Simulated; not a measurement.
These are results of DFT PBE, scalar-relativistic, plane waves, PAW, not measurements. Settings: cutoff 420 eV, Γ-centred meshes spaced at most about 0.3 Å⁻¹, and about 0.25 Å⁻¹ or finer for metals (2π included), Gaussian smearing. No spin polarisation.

The zero of energy is the elements' standard structures at the same level; no fitted shifts are applied.

These are static total energies at zero pressure. Larger cells and other orderings weren't all tried, so the list isn't exhaustive. Spin–orbit coupling, which can matter for I, is left out. The cell is a metal run without spin; a magnetic state may lie lower. The reference form of I is held partly by dispersion forces, which this level lacks.

A search for Y4I gave 9 distinct relaxed structures. Coordination counts Y atoms around I (those within 1.25 times the shortest such distance or 1.15 times the sum of covalent radii, 1.27 where that leaves under three; a plus sign parts nearer from farther groups). Cells relaxed within their symmetry can be saddle points.

Task: Which structure of Y4I came out lowest?

Result: The one with space group Cmmm (No. 65), reached from: OsCl4 type (Cmmm). It has a = 9.443 Å, b = 9.574 Å, c = 3.847 Å, 34.8 Å³/atom, no gap on the mesh. Y on a site of symmetry m2m is surrounded by 2 I at 3.15 Å, 4 Y at 3.46 Å and 2 Y at 3.85 Å; Y on a site of symmetry 2mm is surrounded by 1 I at 3.00 Å, 5 Y at 3.45–3.46 Å and 2 Y at 3.85 Å; I is surrounded by 6 Y at 3.00–3.15 Å and 2 I at 3.85 Å. Its energy over the elements is −0.13 eV/atom. A negative formation energy is needed for stability but isn't enough: competing phases decide. An observed structure of this formula, if there is one, may be missing.

```cif
data_structure
_symmetry_space_group_name_H-M 'Cmmm'
_symmetry_Int_Tables_number 65
_cell_length_a 9.4433
_cell_length_b 9.5736
_cell_length_c 3.8474
_cell_angle_alpha 90.000
_cell_angle_beta 90.000
_cell_angle_gamma 90.000
_cell_volume 347.83
loop_
_atom_site_label
_atom_site_type_symbol
_atom_site_symmetry_multiplicity
_atom_site_Wyckoff_symbol
_atom_site_fract_x
_atom_site_fract_y
_atom_site_fract_z
_atom_site_occupancy
Y1 Y 4 j 0.50000 0.76004 0.50000 1
Y2 Y 4 g 0.31747 0.00000 0.00000 1
I1 I 2 a 0.00000 0.00000 0.00000 1
```

Task: How much higher is the I4/mmm structure with 33.9 Å³/atom and coordination I 6 (reached from: SnF4 type (I4/mmm))?

Result: 39 meV/atom. It has no gap on its mesh.

Task: How much higher is the I4/m structure with 32.2 Å³/atom and coordination I 4+8 (reached from: Ni4Mo type (I4/m))?

Result: 47 meV/atom. It has no gap on its mesh.

Some candidate types were left out of the draw beforehand, so a known form may be missing.
